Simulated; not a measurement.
PrS2: competing structures

Level of theory: DFT PBE, scalar-relativistic, plane waves, PAW, and for the lanthanide a 4f-in-core norm-conserving potential. All cells share a 660 eV cutoff and Γ-centred k meshes spaced at most about 0.3 Å⁻¹ (about 0.25 or finer for metals, 2π included). No spin polarisation.

Formation energies are uncorrected and refer to the elements' standard structures at the same level.

Temperature and zero-point effects are left out. The comparison covers the computed candidates alone. No dispersion correction is applied, so the spacing and binding between layers, chains or molecules are poorly described (Cmcm), and this can change margins and order among such cells. Kohn–Sham gaps at this level usually fall short of measured ones. In Cmmm an odd number of valence electrons (the lanthanide is held trivalent, its 4f shell in the core) allows no gap without spin; another valence of the lanthanide, a larger cell or a magnetic state could open one. The reference form of S is held partly by dispersion forces, which this level lacks.

Invented guesses and database cells were relaxed alike, and ends that match in structure were merged. ΔE counts from the first row. Coordination counts S atoms around Pr (those within 1.25 times the shortest such distance or 1.15 times the sum of covalent radii, 1.27 where that leaves under three). The ends were matched against large subsets of the Crystallography Open Database and the Materials Project, so a missing match doesn't prove that a structure is unreported.

| # | reached from | type and space group | atoms | Å³/atom | coordination | ΔE (meV/atom) | gap on mesh (eV) | in databases |
| --- | --- | --- | --- | --- | --- | --- | --- | --- |
| 1 | a cell as deposited in COD | P2_1/c (No. 14) | 12 | 22.7 | Pr 9 | 0 | 0.36 | COD |
| 2 | random cell | P4/nmm (No. 129) | 6 | 22.2 | Pr 9 | 76 | 0.00 | no match |
| 3 | LuSn2 type (Cmcm) | Cmcm (No. 63) | 6 | 26.8 | Pr 8 | 193 | 0.00 | no match |
| 4 | random cell | Cmmm (No. 65) | 3 | 25.0 | Pr 8 | 273 | 0.00 | no match |
| 5 | a cell as deposited in COD | Fd-3m (No. 227) | 6 | 20.9 | Pr 12 | 1488 | 0.00 | COD |

The lowest: Space group P2_1/c (No. 14), monoclinic, a = 8.211 Å, b = 4.082 Å, c = 8.125 Å, β = 90.1°. Pr has 9 S at 2.87–3.20 Å; around S on its first site lie 5 Pr at 2.87–3.14 Å; around S on its second site lie 1 S at 2.16 Å, 4 Pr at 2.89–3.20 Å and 2 S at 3.08 Å. Its energy over the elements is −1.740 eV/atom. It is a structure that the Crystallography Open Database (COD) lists.

```
Pr S
1.0
     8.21147    0.00000    0.00000
     0.00000    4.08238    0.00000
    -0.01148    0.00000    8.12495
Pr S
4 8
Direct
  0.22419 0.28897 0.87089
  0.22419 0.21103 0.37089
  0.77581 0.71103 0.12910
  0.77581 0.78897 0.62911
  0.86710 0.26069 0.87450
  0.86710 0.23931 0.37450
  0.13290 0.73931 0.12550
  0.13290 0.76069 0.62550
  0.49737 0.65507 0.39227
  0.49737 0.84493 0.89227
  0.50263 0.15507 0.10773
  0.50263 0.34493 0.60773
```

The second: Space group P4/nmm (No. 129), tetragonal, a = 4.005 Å, c = 8.298 Å. Around Pr lie 9 S at 2.93–3.03 Å; around S on a site of symmetry 4mm lie 5 Pr at 2.93–2.98 Å; S on a site of symmetry -4m2 has 4 S at 2.83 Å and 4 Pr at 3.03 Å. Counting S atoms around Pr, the first and the second both have Pr 9. The first holds S–S pairs (shortest 2.16 Å); in the second the shortest S–S distance is 2.83 Å. Cells relaxed within their symmetry can be saddle points.

```xyz
6
Lattice="4.0046 0.0000 0.0000 0.0000 4.0046 0.0000 0.0000 0.0000 8.2982" Properties=species:S:1:pos:R:3 pbc="T T T"
Pr    2.0023    0.0000    2.2725
Pr    0.0000    2.0023    6.0258
S     2.0023    0.0000    5.2544
S     0.0000    2.0023    3.0439
S     0.0000    0.0000    0.0000
S     2.0023    2.0023    0.0000
```

Some candidate types were left out of the draw beforehand, so a known form may be missing.

The lanthanide is trivalent by construction, without f bands, f moments or other valences. The reference runs of the other elements, and any phases without the lanthanide, used 420 eV, which shifts energies against them by under 10 meV/atom. The lanthanide's reference is the lowest of its hcp, dhcp and fcc cells.
